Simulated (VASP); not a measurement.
Write the native input for VASP 6.6.1 that does the following.

| Item | Value |
| --- | --- |
| Task | relaxation of the atoms |
| Functional | PBEsol |
| Potentials or basis | VASP PAW PBE potentials, release 64 (Mg, Ge_d) |
| Cutoff | 520 eV |
| k mesh | 7 × 7 × 1 |
| Occupations | gaussian, width 0.03 eV |
| Spin | no spin polarisation |
| Dipole correction | yes |
| Further INCAR settings | ALGO = Fast; EDIFF = 1e-06; IBRION = 2; EDIFFG = -0.01; NSW = 90 |

The structure of Mg2Ge lies in POSCAR:

```
Mg2Ge
1.0
    4.4971142800      0.0000000000      0.0000000000
   -2.2485571400      3.8946151900      0.0000000000
    0.0000000000      0.0000000000     30.5234075400
Mg Ge
10 5
Direct
    0.0000000000      0.0000000000      0.2293321900
    0.3333330000      0.6666670000      0.2894820500
    0.6666670000      0.3333330000      0.3496286300
    0.0000000000      0.0000000000      0.4097784900
    0.3333330000      0.6666670000      0.4699250700
    0.6666670000      0.3333330000      0.5300749300
    0.0000000000      0.0000000000      0.5902247800
    0.3333330000      0.6666670000      0.6503713700
    0.6666670000      0.3333330000      0.7105212200
    0.0000000000      0.0000000000      0.7706678100
    0.6666670000      0.3333330000      0.2594054900
    0.3333330000      0.6666670000      0.3797019300
    0.0000000000      0.0000000000      0.5000016400
    0.6666670000      0.3333330000      0.6202980700
    0.3333330000      0.6666670000      0.7405945100
```

The cell was built by a generator and needn't be a form met in nature.

One way to write it, as run:

INCAR

```
PREC     = Accurate       # precision mode
ENCUT    = 520            # plane-wave cutoff, eV
EDIFF    = 1E-6           # SCF threshold, eV
ISMEAR   = 0              # smearing method
SIGMA    = 0.03           # smearing width, eV
LREAL    = False          # projectors in reciprocal space
LASPH    = True           # aspherical terms in the spheres
NELM     = 120            # most SCF steps
ALGO     = Fast           # electronic algorithm
ISIF     = 2              # what is computed and relaxed
LWAVE    = False          # write WAVECAR
LCHARG   = False          # write CHGCAR
LDIPOL   = True         
IDIPOL   = 3            
DIPOL    = 0.5 0.5 0.500
GGA      = PS             # functional
IBRION   = 2              # ionic algorithm
NSW      = 90             # ionic steps
EDIFFG   = -0.01          # ionic threshold
KPAR     = 4
```

KPOINTS

```
regular mesh
0
Gamma
  7 7 1
```

Potentials or basis: VASP PAW PBE potentials, release 64 (Mg, Ge_d).

Command:

```console
$ cat potpaw_PBE.64/Mg/POTCAR potpaw_PBE.64/Ge_d/POTCAR > POTCAR
$ mpirun -np 4 vasp_std > vasp.out
```

Results of the run:

```yaml
Energy_gained_by_relaxing: 8.2 meV/atom
Ionic_steps: 13
Largest_force_after_relaxing: 0.009 eV/Å
Band_gap_on_the_k_mesh: 0.40 eV, indirect (least direct gap 0.81 eV)
```

Caveat: the PAW data sets were made with another functional, which shifts forces and pressure a little.

Wall time 22 min on 4 MPI ranks on Intel(R) Xeon(R) Platinum 8259CL CPU @ 2.50GHz (Skylake/Cascade Lake), with other jobs on the host, peak memory 0.84 GiB a rank.
